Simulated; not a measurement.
Computed with an electronic-structure code, DFT PBE, scalar-relativistic, plane waves, PAW. Settings: cutoff 420 eV, Γ-centred meshes spaced at most about 0.3 Å⁻¹, and about 0.25 Å⁻¹ or finer for metals (2π included), Gaussian smearing. Spin is collinear.

Each guess is relaxed in cell and atoms at zero pressure, on a coarse mesh first where it starts far from rest and then on a converged one. The steps can't lower the symmetry of the start, but it can rise. Energies are static (0 K, no zero-point motion).

Two unrelaxed guesses for YCrC4N4:

Guess 1. (collinear spin from parallel moments)

```
CELL_PARAMETERS angstrom
7.52079 0.00000 0.00000
0.00000 7.52079 0.00000
0.00000 0.00000 4.07713
ATOMIC_POSITIONS crystal
Y 0.50000 0.50000 0.00000
Cr 0.00000 0.00000 0.00000
C 0.18221 0.81779 0.00000
C 0.81779 0.18221 0.00000
C 0.18221 0.18221 0.00000
C 0.81779 0.81779 0.00000
N 0.29222 0.70778 0.00000
N 0.70778 0.29222 0.00000
N 0.29222 0.29222 0.00000
N 0.70778 0.70778 0.00000
```

Guess 2. (collinear spin from parallel moments)

```
CELL_PARAMETERS angstrom
6.14070 0.00000 0.00000
0.00000 6.14070 0.00000
0.00000 0.00000 6.14070
ATOMIC_POSITIONS crystal
Y 0.50000 0.50000 0.50000
Cr 0.00000 0.00000 0.00000
C 0.18221 0.18221 0.18221
C 0.18221 0.81779 0.81779
C 0.81779 0.18221 0.81779
C 0.81779 0.81779 0.18221
N 0.29222 0.29222 0.29222
N 0.29222 0.70778 0.70778
N 0.70778 0.29222 0.70778
N 0.70778 0.70778 0.29222
```

Task: Which guess leads to the lower structure, and by how much?

Result: Guess 2 ends lower, by 59 meV/atom. Guess 1: P4/mmm at 23.1 Å³/atom → P4/mmm at 23.9 Å³/atom; Guess 2: P-43m at 23.2 Å³/atom → P-43m at 25.1 Å³/atom. The shortest distance is 1.17 Å (C–N) in the end of guess 1 and 1.18 Å (C–N) in the end of guess 2. End of guess 1. Conventional cell: a = 7.830 Å, c = 3.900 Å. Y is surrounded by 4 N at 2.33 Å; Cr has 4 C at 2.04 Å; C has 1 N at 1.17 Å and 1 Cr at 2.04 Å; N has 1 C at 1.17 Å and 1 Y at 2.33 Å. End of guess 2. Conventional cell: a = 6.310 Å. Y is surrounded by 4 N at 2.24 Å; Cr has 4 C at 2.04 Å; C is surrounded by 1 N at 1.18 Å and 1 Cr at 2.04 Å; N has 1 C at 1.18 Å and 1 Y at 2.24 Å.

Ends held by symmetry can be saddle points. In such compounds of Cr a zero gap at this level may well be an artefact, since no Hubbard U is applied. Another magnetic order may lie lower.
